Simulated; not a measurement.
## Polymorphs of ZrPb2O4

These are results of DFT PBE, scalar-relativistic, plane waves, PAW, not measurements. Settings: cutoff 420 eV, Γ-centred meshes spaced at most about 0.3 Å⁻¹ (2π included), Gaussian smearing. No spin polarisation.

The zero of energy is the elements' standard structures at the same level (O₂ as a molecule); no fitted shifts are applied.

These are static total energies at zero pressure. Larger cells and other orderings weren't all tried, so the list isn't exhaustive. No dispersion correction is applied, so the spacing and binding between layers, chains or molecules are poorly described (R-3m), and this can change margins and order among such cells. Spin–orbit coupling, which can matter for Pb, is left out. Kohn–Sham gaps at this level usually fall short of measured ones. The missing spin–orbit coupling can work the other way here.

Invented guesses were relaxed alike, and ends that match in structure were merged. ΔE counts from the first row. Coordination counts O atoms around Pb and Zr (those within 1.25 times the shortest such distance or 1.15 times the sum of covalent radii, 1.27 where that leaves under three; a plus sign parts nearer from farther groups; the shortest distance is added where it exceeds 1.18 times the sum of covalent radii). The ends were matched against large subsets of the Crystallography Open Database and the Materials Project, so a missing match doesn't prove that a structure is unreported.

```json
{"#": "1", "reached from": "a cell proposed by chemical analogy", "type and space group": "Pbam (No. 55)", "atoms": "14", "Å³/atom": "17.1", "coordination": "Zr 6, Pb 3+1", "ΔE (meV/atom)": "0", "gap on mesh (eV)": "1.62", "in databases": "no match"}
{"#": "2", "reached from": "a cell proposed by chemical analogy", "type and space group": "Cmce (No. 64)", "atoms": "14", "Å³/atom": "16.2", "coordination": "Zr 6, Pb 2+6", "ΔE (meV/atom)": "21", "gap on mesh (eV)": "2.19", "in databases": "no match"}
{"#": "3", "reached from": "SrCu4As2 type (R-3m)", "type and space group": "R-3m (No. 166)", "atoms": "7", "Å³/atom": "17.9", "coordination": "Zr 8, Pb 4", "ΔE (meV/atom)": "72", "gap on mesh (eV)": "2.03", "in databases": "no match"}
{"#": "4", "reached from": "a cell proposed by chemical analogy", "type and space group": "Fd-3m (No. 227)", "atoms": "14", "Å³/atom": "17.8", "coordination": "Zr 4, Pb 6 from 2.6 Å", "ΔE (meV/atom)": "136", "gap on mesh (eV)": "1.84", "in databases": "no match"}
```

The lowest: Space group Pbam (No. 55), orthorhombic, a = 7.058 Å, b = 10.123 Å, c = 3.357 Å. Around Zr lie 6 O at 2.12–2.15 Å; Pb has 3 O at 2.29–2.42 Å and 1 O at 2.76 Å; O on its first site has 1 Zr at 2.12 Å and 2 Pb at 2.29 Å; O on its second site has 2 Zr at 2.15 Å, 1 Pb at 2.42 Å, 1 O at 2.69 Å and 1 Pb at 2.76 Å. Its energy over the elements is −2.023 eV/atom. It lies below the elements, which doesn't yet make it stable against other compounds or structures. An observed structure of this formula, if there is one, may be missing.

```cif
data_structure
_symmetry_space_group_name_H-M 'Pbam'
_symmetry_Int_Tables_number 55
_cell_length_a 7.0577
_cell_length_b 10.1227
_cell_length_c 3.3566
_cell_angle_alpha 90.000
_cell_angle_beta 90.000
_cell_angle_gamma 90.000
_cell_volume 239.81
loop_
_atom_site_label
_atom_site_type_symbol
_atom_site_symmetry_multiplicity
_atom_site_Wyckoff_symbol
_atom_site_fract_x
_atom_site_fract_y
_atom_site_fract_z
_atom_site_occupancy
Zr1 Zr 2 a 0.50000 0.50000 0.00000 1
Pb1 Pb 4 h 0.04100 0.68726 0.50000 1
O1 O 4 g 0.65273 0.68082 0.00000 1
O2 O 4 h 0.34528 0.57724 0.50000 1
```

The second: Space group Cmce (No. 64), orthorhombic, a = 5.857 Å, b = 12.885 Å, c = 5.993 Å. Zr has 6 O at 2.11–2.15 Å and 8 Pb at 3.45–3.72 Å; around Pb lie 2 O at 2.43–2.44 Å, 6 O at 2.82–2.95 Å, 4 Zr at 3.45–3.72 Å and 1 O at 3.57 Å; O on a site of symmetry 2 has 2 Zr at 2.11 Å, 4 Pb at 2.82–2.95 Å and 8 O at 2.93–3.06 Å; O on a site of symmetry m is surrounded by 1 Zr at 2.15 Å, 2 Pb at 2.43–2.44 Å, 2 Pb at 2.94 Å and 4 O at 2.96–3.06 Å. Counting O atoms around Pb and Zr, the first has Zr 6, Pb 3+1 and the second has Zr 6, Pb 2+6. Cells relaxed within their symmetry can be saddle points. Some types were kept out of the candidates beforehand, so the set may lack a known form.
